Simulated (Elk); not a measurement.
# Structural energies of virtual metals along a row

Elk 11.2.3 (with local patches), all-electron APW+lo under PBE, scalar-relativistic bands without spin–orbit coupling, R·Kmax = 7.5, k spacing 0.17 Å⁻¹, smearing 0.05 to 0.08 eV. Each row is a metal of one kind of atom with the nuclear charge Z (fractional values are virtual atoms), in bcc, fcc and hcp (c/a = 1.62) at the volume given, which was set and not relaxed, so trends mix Z with V. N(EF) comes from the interpolated density of states. Spin is left out. Energies are extrapolated to zero smearing and carry up to 10 meV/atom of mesh noise.

```csv
Z,V (Å³/atom),fcc − bcc (meV/atom),hcp − bcc (meV/atom),N(EF) bcc (states/eV),sphere radius (bohr)
71.21,27.78,?,-179,2.31,2.60
74.78,15.22,-86,?,0.93,2.43
75.00,14.06,-267,?,1.00,2.36
79.31,20.26,-19,-19,0.32,2.60
```

Q: What belongs in the row "74.78", column "hcp − bcc (meV/atom)"?

A: -83.

Q: Give the missing entry: row "75.00", column "hcp − bcc (meV/atom)".

A: -339.

Q: Give the missing entry: row "71.21", column "fcc − bcc (meV/atom)".

A: -134.

Cost: 12 timed runs behind this took 18 to 70 s of wall time each (median 26 s), on one thread of Arm Neoverse V1 or Arm Neoverse V2. Launch command: `OMP_NUM_THREADS=1 elk`. The hosts were shared, so the times are rough.
